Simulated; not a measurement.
**Ba2LaNbO6: reading a single point**

```
CELL_PARAMETERS angstrom
0.00000 4.25752 4.25752
4.25752 0.00000 4.25752
4.25752 4.25752 0.00000
ATOMIC_POSITIONS crystal
La 0.00000 0.00000 0.00000
O 0.73350 0.26650 0.26650
O 0.26650 0.73350 0.26650
O 0.26650 0.73350 0.73350
O 0.73350 0.26650 0.73350
O 0.26650 0.26650 0.73350
O 0.73350 0.73350 0.26650
Ba 0.25000 0.25000 0.25000
Ba 0.75000 0.75000 0.75000
Nb 0.50000 0.50000 0.50000
```

Single point with PBE, no spin polarisation. Cutoff 420 eV, PAW datasets, 5×5×5 Γ-centred k mesh, fermi-dirac filling (width 0.1 eV).

(1) Metal or insulator? Give the gap.

(2) Is it stable against the elements?

(3) What is the character of the valence top and the conduction bottom?

(4) How is the charge shared?

Origin: a known structure type with other elements, at an estimated volume, so it need not be a known compound. Caveats: f levels without a U or exact exchange are poorly placed.

Answers

(1) The gap is 2.97 eV, indirect (the least direct gap found is 3.02 eV). A semilocal functional usually gives too small a gap.

(2) -2.94 eV an atom against the elements' usual phases (free molecules for gases, crystals otherwise, with no correction for O₂ or N₂), so it is bound against them; other compounds may still compete. Relaxing would lower it.

(3) Within 0.7 eV of the edges, the states project mainly on O p (90 %) below the gap and on Nb d (58 %), La d (14 %) and O p (14 %) above it.

(4) Bader charges in e: Ba +1.55, La +2.00, Nb +2.75, O -1.31. In the mean Nb gives up most and O takes most.

The run behind this (10 atoms in its input) took 87 s (wall time) on one thread (processor not recorded). The program was a development build.
